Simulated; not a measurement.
Level of theory: DFT PBE, scalar-relativistic, plane waves, PAW. Settings: cutoff 420 eV, Γ-centred meshes spaced at most about 0.3 Å⁻¹, and about 0.25 Å⁻¹ or finer for metals (2π included), Gaussian smearing. No spin polarisation.

Temperature and zero-point effects are left out.

Task: Order these relaxed structures of Sn₃As₂ by energy, lowest first, with the energy over the lowest of them.
A.

```
Sn As
1.0
     2.09155    1.20756    8.74370
    -2.09155    1.20756    8.74370
     0.00000   -2.41511    8.74370
Sn As
3 2
Direct
  0.79005 0.79005 0.79005
  0.00000 0.00000 0.00000
  0.20995 0.20995 0.20995
  0.59918 0.59918 0.59918
  0.40082 0.40082 0.40082
```

B.

```
Sn As
1.0
     2.07014    1.19520   17.96623
    -2.07014    1.19520   17.96623
     0.00000   -2.39040   17.96623
Sn As
6 4
Direct
  0.89473 0.89473 0.89473
  0.72749 0.72749 0.72749
  0.10527 0.10527 0.10527
  0.27251 0.27251 0.27251
  0.50000 0.50000 0.50000
  0.00000 0.00000 0.00000
  0.19982 0.19982 0.19982
  0.36640 0.36640 0.36640
  0.63360 0.63360 0.63360
  0.80018 0.80018 0.80018
```

Result: A (0 meV/atom), B (15 meV/atom). Forms: A anti-tetradymite type, R-3m; B R-3m. Counting As atoms around Sn (those within 1.25 times the shortest such distance or 1.15 times the sum of covalent radii; a slash parts the counts of unlike sites): A has Sn 3/6; B has Sn 3/6. Origin: A, invented; B, invented, then shaken at random and relaxed again.

The k mesh leaves some 4 meV/atom of noise in the energy of each metallic cell. Cells relaxed within their symmetry can be saddle points. Some structure types and database cells were kept out of the candidates from the start, so a known form may be missing.
